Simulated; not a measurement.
A crystal relaxed with r2SCAN has space group R-3m:H (No. 166) and a = 4.620 Å, c = 22.648 Å.

| atom | site | x | y | z |
| --- | --- | --- | --- | --- |
| Xx | 3a | 0.0000 | 0.0000 | 0.0000 |
| Se | 3b | 0.6667 | 0.3333 | 0.8333 |
| Ba | 6c | 0.3333 | 0.6667 | 0.9193 |

With r2SCAN the valence top lies at Γ and the conduction bottom at F, 2.43 eV higher; the smallest vertical gap, at F, is 2.61 eV. With HSE06 the valence top lies at Γ and the conduction bottom at F, 2.93 eV higher; the smallest vertical gap, at F, is 3.14 eV. Meshes: r2SCAN 6×6×6, HSE06 4×4×4.

Question: Which element is Xx?
A. S
B. O
C. Te

Answer: A. Xx is S: Ba₂SeS as one 4-atom ordering (R-3m) on the rocksalt lattice. S has 6 Ba at 3.23 Å; Se has 6 Ba at 3.30 Å; Ba has 3 S at 3.23 Å and 3 Se at 3.30 Å.

All values are calculated for a non-magnetic cell, which may be hypothetical.

The runs are scalar-relativistic, without spin-orbit coupling.

Cost: 6 timed runs behind this (inputs of 4 atoms) took 23 s to 11 min of wall time each (median 84 s), on 2 threads (processor not recorded). Of these: r2SCAN single point, 39 s; r2SCAN relaxation, 1.7 min; HSE06 single point, 11 min. Each time covers all that its run computed. The program was a development build.
